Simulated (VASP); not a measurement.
# C: RPA energy

C, Fd-3m (no. 227), 2 atoms in the cell. PBE, RPA; PAW potentials C_GW (PBE set).

Procedure: all-in-one.

## Input

INCAR.step1:
```
ISMEAR = 0
SIGMA = 0.05
EDIFF = 1E-8
PREC = Accurate
LASPH = T
LREAL = F
LCHARG = F
ENCUT = 500
GGA = PE
LWAVE = T
ALGO = Normal
```

INCAR.step2:
```
ISMEAR = 0
SIGMA = 0.05
EDIFF = 1E-8
PREC = Accurate
LASPH = T
LREAL = F
LCHARG = F
ENCUT = 500
GGA = PE
ALGO = G0W0R
NOMEGA = 12
LOPTICS = T
LWAVE = F
LFOCKSTD = T
MAXMEM = 3000
LSINGLES = T
NATURALO = 2
```

KPOINTS:
```
k-points
0
Gamma
  3 3 3
```

POSCAR:
```
C
1.0
    0.0000000000      1.7833700000      1.7833700000
    1.7833700000      0.0000000000      1.7833700000
    1.7833700000      1.7833700000      0.0000000000
C
2
Direct
    0.7500000000      0.7500000000      0.7500000000
    0.5000000000      0.5000000000      0.5000000000
```

Commands (each step's output is kept before the next begins):
```
cat potpaw_PBE.64/C_GW/POTCAR > POTCAR
cp INCAR.step1 INCAR
mpirun -np 4 vasp_std > vasp.out
cp INCAR.step2 INCAR
mpirun -np 4 vasp_std > vasp.out
```

## Result

- RPA correlation energy, extrapolated (eV): -14.201
- Correlation energy at the largest cutoff (eV): -13.619
- Total energy with exact exchange and no correlation (eV): -30.552
- Total energy in the RPA (eV): -44.754
- Singles (eV): -0.331
- Renormalised singles (eV): -0.331
- GW singles (eV): -0.317

Correlation energy against the response cutoff (eV per cell); the program extrapolates from these:

| ENCUTGW (eV) | Correlation energy |
|---|---|
| 333.3 | -13.62 |
| 317.5 | -13.58 |
| 302.3 | -13.53 |
| 287.9 | -13.48 |
| 274.2 | -13.43 |
| 261.2 | -13.37 |
| 248.7 | -13.3 |
| 236.9 | -13.23 |

The starting orbitals have a gap of 4.11 eV on the mesh.

Limits: The cell's absolute correlation energy isn't converged; only differences at like settings carry meaning.

VASP 6.6.1 took 41 s on 4 cores (Intel Xeon Platinum 8259CL @ 2.50GHz (Skylake/Cascade Lake)), a shared host.
